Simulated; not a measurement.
**Formation energy of ThSO (PbFCl-type structure)**

Computed with an electronic-structure code (plane waves, PAW, 420 eV cutoff): PBE, scalar-relativistic, no spin polarisation, 6×6×4 k-mesh, Gaussian smearing of 0.05 eV; PAW files: the program's generated set soft_2.

The start was a prototype's sites filled with these elements; the Crystallography Open Database holds the compound in this structure.

The structure is tetragonal, space group P4/nmm (No. 129). The conventional cell has a = 3.978 Å, b = 3.978 Å, c = 6.784 Å, α = 90.00°, β = 90.00°, γ = 90.00°. Th (site symmetry 4mm) has 4 O at 2.41 Å as nearest neighbours. O (site symmetry -4m2) is surrounded by 4 Th at 2.41 Å. Around S (site symmetry 4mm) lie 5 Th at 2.97 to 3.02 Å and 4 O at 3.16 Å and 4 S at 3.38 Å. (Neighbours are counted to 15 % beyond the shortest distance.)

The elements were computed in their standard states (gases as isolated molecules) with the same datasets, cutoff and functional (metals past bismuth relaxed, though not below 94.5 % of their measured volumes, the rest of the way estimated from pressure and bulk modulus). Total energies depend on the potentials used, so only differences within one code and one set of settings carry meaning.

Energy of the relaxed cell (6 atoms, smearing extrapolated to zero): -29419.570 eV. Elements, in eV/atom: Th -13233.677, O -564.968, S -902.059.

**Question.** What is the formation energy?

**Answer.** [-29419.570 − (2 × -13233.677 + 2 × -564.968 + 2 × -902.059)] / 6 = -3.03 eV/atom, or -292 kJ per mole of atoms.

The value is for 0 K, without zero-point energy and without any correction for the binding of gas molecules. Uncorrected semilocal values for oxides, chalcogenides and halides often miss by tenths of an eV an atom. A negative value shows stability against the elements alone, not against other compounds or structures.

Bader charges against formal ones: Th +2.51 (+4), O −1.31 (−2), S −1.19 (−2). The cations give up 63 % of the formal charge; Bader charges stay under formal ones because the anions' density reaches into the cations' basins, the more so the higher the formal charge and the softer the anion.

Formal charges Th⁴⁺, O²⁻, S²⁻ balance and leave closed shells on every ion, so a band insulator is expected, and the gap is 1.12 eV.

Semilocal functionals underestimate band gaps, commonly by a third or more. No spin–orbit coupling, a notable omission for heavy elements.

Wall-clock times with 6 atoms in the input, where recorded: PBE fixed-volume relaxation (7 runs), 9 to 14 s each; PBE single point, 16 s. They ran on 4 threads of Arm Neoverse V2. Launch command: `dft run input.yaml --threads 4 --pin off --max-ram 8192MiB --backend cpu --events-out ev --progress --plain --runs-dir out`. This isn't a like-for-like benchmark. The hosts were shared, so the times are rough. The program was a development build.
